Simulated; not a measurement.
LuNi2: reading a single point

```
Ni Lu
1.0
     0.00000    3.54087    3.54087
     3.54087    0.00000    3.54087
     3.54087    3.54087    0.00000
Ni Lu
4 2
Direct
  0.62500 0.62500 0.62500
  0.12500 0.62500 0.62500
  0.62500 0.62500 0.12500
  0.62500 0.12500 0.62500
  0.00000 0.00000 0.00000
  0.25000 0.25000 0.25000
```

Method: PBE, no spin polarisation; PAW, plane waves to 420 eV, 8×8×8 Γ-centred mesh, fermi-dirac occupations (width 0.1 eV), atoms fixed.

Charges: Bader charges in e: Lu +1.34, Ni -0.67. In the mean Lu gives up most and Ni takes most.
Stress: The pressure is 0.3 GPa (compression positive), so with the atoms held at these fractions the cell is close to zero pressure.
Electronic structure: It is a metal, with about 3.9 states/eV a cell as the mean within 0.25 eV of the Fermi level, mostly Ni d (60 %) and Lu d (20 %).
Contacts: Ni–Ni at 2.50 Å: least valence density 0.32 e/Å³ and ELF 0.28 there. Ni–Lu at 2.94 Å: least valence density 0.20 e/Å³ and ELF 0.20 there. Lu–Lu at 3.07 Å: least valence density 0.14 e/Å³ and ELF 0.07 there. These are pseudo-fields; inside the PAW spheres they differ from the all-electron ones.

Origin: a known structure type with other elements, at an estimated volume, so it need not be a known compound. Caveats: no spin polarisation, so a magnetic state may lie lower.

The run behind this (6 atoms in its input) took 32 s (wall time) on one thread (processor not recorded). The program was a development build.
